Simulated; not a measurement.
**Two self-consistent states of MoN, rocksalt type**

Aim: solve MoN, rocksalt type (a borrowed structure type, volume estimated) from each of its saved states, at one geometry and mesh, and see which is lowest and how they differ.

All numbers below are computed with an electronic-structure code (DFT, PBE, with U_eff = 2.16 eV on Mo d, plane waves, PAW).

### 1 The cell

Symmetry: Fm-3m, No. 225, cubic system. The conventional cell has a = 4.479 Å, b = 4.479 Å, c = 4.479 Å, α = 90.00°, β = 90.00°, γ = 90.00°. Mo (site symmetry m-3m) is surrounded by 6 N at 2.24 Å. N (site symmetry m-3m) has 6 Mo at 2.24 Å as nearest neighbours.

Coordinates:

```xyz
4
Lattice="4.4786 2.2393 2.2393 2.2393 4.4786 2.2393 2.2393 2.2393 4.4786" Properties=species:S:1:pos:R:3 pbc="T T T"
Mo    0.0000    0.0000    0.0000
Mo    4.4786    4.4786    4.4786
N     2.2393    2.2393    2.2393
N     6.7179    6.7179    6.7179
```

The states: A, Mo1 up, Mo2 down (collinear spin); B, Mo1 up, Mo2 up (collinear spin). Each run reads its own saved solution as saved_state.

### 2 State A: the run

Input file input.yaml:

```yaml
crystal:
  lattice:
    - [4.47856724, 2.23928362, 2.23928362]
    - [2.23928362, 4.47856724, 2.23928362]
    - [2.23928362, 2.23928362, 4.47856724]
  symmetry: { detect: false, time_reversal: true }
  atoms:
    - { symbol: Mo, position: [0.0, 0.0, 0.0], spin: 3.0 }
    - { symbol: Mo, position: [0.5, 0.5, 0.5], spin: 3.0 }
    - { symbol: "N", position: [0.25, 0.25, 0.25] }
    - { symbol: "N", position: [0.75, 0.75, 0.75] }
kpoints:
  mp_grid: { grid: [7, 7, 7], shift: [0, 0, 0] }
  band_path:
    path:
      - [0.0, 0.0, 0.0]
      - [0.5, 1.0, 0.5]
      - [0.875, 1.25, 0.875]
      - [1.125, 1.125, 0.75]
      - [0.0, 0.0, 0.0]
      - [1.0, 1.0, 1.0]
      - [1.0, 1.25, 0.75]
      - [0.5, 1.0, 0.5]
    npoints: 8
magnetization:
  spin_polarized: true
scf:
  occupations: { method: fermi_dirac, width: 0.0128 }
  lower_state_search: "off"
  max_iter: 200
hamiltonian:
  pseudopotentials: { kind: paw }
  xc: pbe
  hubbard:
    projectors: all-electron-ortho-atomic
    sites: [{ species: Mo, l: d, u_eff: 2.16 }]
basis:
  ecutwfc: 420
  fft_grid_basis: typed
output:
  forces: true
  stress: true
  eigenvalues: true
  bader: true
  populations: true
  elf: true
  write_potential: true
  volumetric_format: npy
  dos:
    e_range: [-12, 8]
    de: 0.05
    projected: { site_lists: { Mo: [Mo], "N": ["N"] } }
checkpoint:
  read: saved_state
```

Standard output, cut to the lines that bear on the results:

```text
Warning: checkpoint.read: basis.xc_grid differs: saved 1, current 2 (points along each axis for each point of the dense box; where the key is left out runs that use forces, runs that use the stress, dielectric runs by a finite field, finite-displacement phonons, runs of [...]
Warning: RAYON_NUM_THREADS=1 ignored (pool sized by the plan → 1); use --threads N
Mo: projections on atomic orbitals take those of the free atom [Ar 3d10] 4s2 4p6 4d5 5s1, of charge +0.00 (hamiltonian.pseudopotentials.projection_atoms); the dataset's partial waves leave at most 6.0e-6 of an orbital's norm unspanned inside its sphere
N: projections on atomic orbitals take those of the free atom [He] 2s2 2p3, of charge +0.00 (hamiltonian.pseudopotentials.projection_atoms); the dataset's partial waves leave at most 9.3e-9 of an orbital's norm unspanned inside its sphere
[...]
Pseudopotentials: kind: paw
Pseudopotential: Mo, paw, valence charge 14, recommended cutoff 420 eV (normal), Mo.paw
Pseudopotential: N, paw, valence charge 5, recommended cutoff 420 eV (normal), N.paw
Functional definition: PBE
[...]
Crystal: 4 atoms, lattice volume = 44.915 Å³
Basis set: ecut = 420 eV, 893 PW (Γ), exchange–correlation on 80×80×80 points (8 copies of the dense FFT grid, shifted against one another)
Bands: 27, of which v1, the nominal top of the filled ones, is band 19 counted from 1 (18 counted from 0)
Symmetry: 1 space group operations
k-points: 172 of 343 (time reversal used)
[...]
Starting moments: Σ|m| = 6 μB on 2 of 4 sites; this step starts from the density that it was given
[...]
WARN: the starting moments were not kept: 1 of 2 ended reversed and 1 kept their direction, counting a site from 0.1 of the cell's largest site moment. The largest reversed, site 1 (counted from 0, in the order of the report's site_moments_mub), started with +3.0 μB and closes at -1.6e0 [...]
Magnetization: -0.0000 μB (19.0000 up, 19.0000 down)
Absolute magnetization: 4.8021 μB (∫|ρ↑−ρ↓|, with the PAW one-centre terms)
Spin contamination: 2.2990 ħ² per cell (⟨S²⟩ above its minimum at these occupations)
Per-site moments (μB) at R_I (Å): [(1.6092344420746223, 0.9237044932500001), (-1.6092449604310959, 0.9237044932500001), (-6.696219026544061e-6, 0.9237044932500001), (-6.69869234989058e-6, 0.9237044932500001)]
Free energy (F): -10675.199298 eV
[...]
E sigma→0 (E₀):  -10675.199093 eV
Entropy (-TS):   -0.000410 eV (-0.102 meV/atom)
Fermi energy:    18.407555 eV
[...]
--- Forces (eV/Å), atoms counted from 1 ---
  atom   1  Mo     0.00002390     0.00002391     0.00002390
  atom   2  Mo    -0.00002390    -0.00002390    -0.00002389
  atom   3  N     -0.00004326    -0.00004176    -0.00004125
  atom   4  N      0.00004324     0.00004176     0.00004125
[...]
--- Stress (GPa, compression-positive) ---
       -1.341741      -9.315503      -9.315505
       -9.315503      -1.341746      -9.315489
       -9.315505      -9.315489      -1.341749
  P = ⅓ Tr σ = -1.3417 GPa (-13.417 kbar)
--- Band table (eV; the first three rows and the last of 344) ---
  k-point 0 ↑: bands = ["-43.8776", "-42.4147", "-18.2099", "-17.8360", "-17.8360", "-16.5410", "-16.2068", "-16.2068", "1.8497", "3.9890", "10.1380", "12.4233", "12.4233", "15.7577", "15.7577", "16.0318", "16.1063", "16.1063", "16.1324", "18.3266", "18.3266", "20.1324", "20.1324", [...]
Occupation matrices written to <dir>
--- Löwdin populations: 4 sites ---
  site symbol       q [e]    m [muB]
     0     Mo     13.1415     2.3728
     1     Mo     13.1415    -2.3728
     2      N      5.7916    -0.0000
     3      N      5.7917    -0.0000
  spilling = 0.003520 (of n_electrons = 38.000000)
--- Bader charges: 4 sites ---
  site symbol  charge [e]  shift [e]    m [muB]
     0     Mo      1.5649     0.0006     2.2082
     1     Mo      1.5650     0.0006    -2.2082
     2      N     -1.5650     0.0006     0.0000
     3      N     -1.5650     0.0006     0.0000
  estimated error of the sums over rays = 3.8e-4 e
```

Run time: 2.2 min. Hardware: 1 thread of an x86-64 CPU, shared host; peak memory 0.9 GiB.

### 3 State A: levels and charges

Counts of states in windows (eV from the Fermi level; tetrahedra), total and projected:

| from | to | total | up | down | Mo d | N p |
| --- | --- | --- | --- | --- | --- | --- |
| -8.0 | -7.0 | 1.44 | 0.72 | 0.72 | 0.58 | 0.70 |
| -7.0 | -6.0 | 1.98 | 0.99 | 0.99 | 0.73 | 1.05 |
| -6.0 | -5.0 | 4.93 | 2.46 | 2.46 | 2.02 | 2.73 |
| -5.0 | -4.0 | 2.98 | 1.49 | 1.49 | 1.18 | 1.72 |
| -4.0 | -3.0 | 0.74 | 0.37 | 0.37 | 0.26 | 0.47 |
| -3.0 | -2.0 | 1.60 | 0.80 | 0.80 | 0.98 | 0.56 |
| -2.0 | -1.0 | 1.52 | 0.76 | 0.76 | 1.01 | 0.46 |
| -1.0 | 0.0 | 2.79 | 1.40 | 1.40 | 2.07 | 0.64 |
| 0.0 | 1.0 | 0.85 | 0.43 | 0.43 | 0.70 | 0.12 |
| 1.0 | 2.0 | 2.89 | 1.45 | 1.45 | 2.44 | 0.32 |
| 2.0 | 3.0 | 3.73 | 1.86 | 1.86 | 2.92 | 0.54 |
| 3.0 | 4.0 | 3.06 | 1.53 | 1.53 | 2.11 | 0.50 |

By element, from the tables in the log (a charge is positive for electrons lost):

| element | atoms | Bader charge (e) | Bader volume (Å³) | Löwdin charge (e) | Bader moment, size (μB) |
| --- | --- | --- | --- | --- | --- |
| Mo | 2 | +1.56 | 12.0 | +0.86 | 2.21 |
| N | 2 | -1.56 | 10.4 | -0.79 | 0.00 |

The Löwdin projection spills 0.4 % of the electrons and depends on the orbitals chosen; where it disagrees with Bader's partition, neither is an observable.

Occupation eigenvalues of the Hubbard shells:

| atom | shell | spin | eigenvalues |
| --- | --- | --- | --- |
| Mo1 | d | up | 0.36 0.36 0.93 0.93 0.95 |
| Mo1 | d | down | 0.20 0.20 0.20 0.30 0.30 |
| Mo2 | d | up | 0.20 0.20 0.20 0.30 0.30 |
| Mo2 | d | down | 0.36 0.36 0.93 0.93 0.95 |

The main site moments: Mo1 up, Mo2 down.

### 4 Run from state B

input.yaml: that of step 2 with these lines changed.

```diff
@@ -5,3 +5,2 @@
     - [2.23928362, 2.23928362, 4.47856724]
-  symmetry: { detect: false, time_reversal: true }
   atoms:
@@ -13,13 +12,2 @@
   mp_grid: { grid: [7, 7, 7], shift: [0, 0, 0] }
-  band_path:
-    path:
-      - [0.0, 0.0, 0.0]
-      - [0.5, 1.0, 0.5]
-      - [0.875, 1.25, 0.875]
-      - [1.125, 1.125, 0.75]
-      - [0.0, 0.0, 0.0]
-      - [1.0, 1.0, 1.0]
-      - [1.0, 1.25, 0.75]
-      - [0.5, 1.0, 0.5]
-    npoints: 8
 magnetization:
```

Standard output, cut to the lines that bear on the results:

```text
Warning: checkpoint.read: basis.xc_grid differs: saved 1, current 2 (points along each axis for each point of the dense box; where the key is left out runs that use forces, runs that use the stress, dielectric runs by a finite field, finite-displacement phonons, runs of [...]
Warning: RAYON_NUM_THREADS=1 ignored (pool sized by the plan → 1); use --threads N
Mo: projections on atomic orbitals take those of the free atom [Ar 3d10] 4s2 4p6 4d5 5s1, of charge +0.00 (hamiltonian.pseudopotentials.projection_atoms); the dataset's partial waves leave at most 6.0e-6 of an orbital's norm unspanned inside its sphere
N: projections on atomic orbitals take those of the free atom [He] 2s2 2p3, of charge +0.00 (hamiltonian.pseudopotentials.projection_atoms); the dataset's partial waves leave at most 9.3e-9 of an orbital's norm unspanned inside its sphere
[...]
Pseudopotentials: kind: paw
Pseudopotential: Mo, paw, valence charge 14, recommended cutoff 420 eV (normal), Mo.paw
[...]
  atom   4  N      0.00000000    -0.00000000     0.00000000
[...]
--- Stress (GPa, compression-positive) ---
      -17.273248      -0.322214      -0.322214
       -0.322214     -17.273248      -0.322214
       -0.322214      -0.322214     -17.273248
  P = ⅓ Tr σ = -17.2732 GPa (-172.732 kbar)
--- Band table (eV; the first three rows and the last of 88) ---
  k-point 0 ↑: bands = ["-43.8178", "-43.7669", "-18.2295", "-17.7580", "-17.7580", "-17.7094", "-17.7042", "-17.7042", "1.6575", "3.7994", "9.8011", "12.1414", "12.1414", "15.3756", "15.3756", "15.4072", "15.9229", "15.9237", "15.9237", "17.7445", "17.7445", "18.0886", "18.0886", [...]
Occupation matrices written to <dir>
--- Löwdin populations: 4 sites ---
  site symbol       q [e]    m [muB]
     0     Mo     13.2234     1.3694
     1     Mo     13.2234     1.3694
     2      N      5.7117    -0.0276
     3      N      5.7117    -0.0276
  spilling = 0.003416 (of n_electrons = 38.000000)
--- Bader charges: 4 sites ---
  site symbol  charge [e]  shift [e]    m [muB]
     0     Mo      1.5307     0.0007     1.2849
     1     Mo      1.5307     0.0007     1.2849
     2      N     -1.5307     0.0007     0.0614
     3      N     -1.5307     0.0007     0.0614
  estimated error of the sums over rays = 3.5e-4 e
```

Wall time 56 s (1 thread of an x86-64 CPU, shared host); peak memory 0.57 GiB.

### 5 What state B looks like

Counts of states in windows (eV from the Fermi level; tetrahedra), total and projected:

| from | to | total | up | down | Mo d | N p |
| --- | --- | --- | --- | --- | --- | --- |
| -8.0 | -7.0 | 1.41 | 0.85 | 0.55 | 0.50 | 0.74 |
| -7.0 | -6.0 | 3.15 | 2.02 | 1.13 | 1.11 | 1.79 |
| -6.0 | -5.0 | 4.94 | 2.21 | 2.72 | 1.96 | 2.84 |
| -5.0 | -4.0 | 2.04 | 0.69 | 1.35 | 0.71 | 1.28 |
| -4.0 | -3.0 | 0.66 | 0.42 | 0.25 | 0.29 | 0.36 |
| -3.0 | -2.0 | 0.90 | 0.70 | 0.20 | 0.62 | 0.26 |
| -2.0 | -1.0 | 1.77 | 1.21 | 0.55 | 1.38 | 0.34 |
| -1.0 | 0.0 | 2.87 | 2.03 | 0.84 | 2.37 | 0.43 |
| 0.0 | 1.0 | 3.24 | 1.96 | 1.28 | 2.58 | 0.56 |
| 1.0 | 2.0 | 3.40 | 0.73 | 2.67 | 2.77 | 0.47 |
| 2.0 | 3.0 | 2.76 | 1.13 | 1.63 | 2.00 | 0.41 |
| 3.0 | 4.0 | 2.23 | 0.92 | 1.31 | 1.28 | 0.49 |

Gathered by element (positive charge: electrons given up):

| element | atoms | Bader charge (e) | Bader volume (Å³) | Löwdin charge (e) | Bader moment, size (μB) |
| --- | --- | --- | --- | --- | --- |
| Mo | 2 | +1.53 | 12.1 | +0.78 | 1.28 |
| N | 2 | -1.53 | 10.3 | -0.71 | 0.06 |

Löwdin charges rest on a small set of atomic orbitals that misses 0.3 % of the electrons, so they need not add up to the cell's charge and can differ from Bader's even in sign.

Eigenvalues of the corrected shells' occupation matrices:

| atom | shell | spin | eigenvalues |
| --- | --- | --- | --- |
| Mo1 | d | up | 0.39 0.39 0.76 0.77 0.77 |
| Mo1 | d | down | 0.30 0.30 0.38 0.38 0.38 |
| Mo2 | d | up | 0.39 0.39 0.76 0.77 0.77 |
| Mo2 | d | down | 0.30 0.30 0.38 0.38 0.38 |

The main site moments: Mo1 up, Mo2 up.

### 6 Results

| state | free energy (meV/atom) | largest site moment (μB) | size of the net moment (μB/cell) | gap (eV) | pressure (GPa) | largest force (eV/Å) | SCF cycles |
| --- | --- | --- | --- | --- | --- | --- | --- |
| A | 0.0 | 2.21 | 0.00 | metal | -1.3 | 0.00 | 12 |
| B | 132.6 | 1.28 | 2.69 | metal | -17.3 | 0.00 | 10 |

State A lies lowest, 132.6 meV per atom under state B. At the same volume their pressures differ by 15.9 GPa, the state with the larger moments having the higher pressure, so it wants the larger volume, as magnetism tends to expand a lattice. Every run converged, so convergence alone does not show that a state is the lowest.

Caveats: the k mesh is coarse if the cell is a metal.
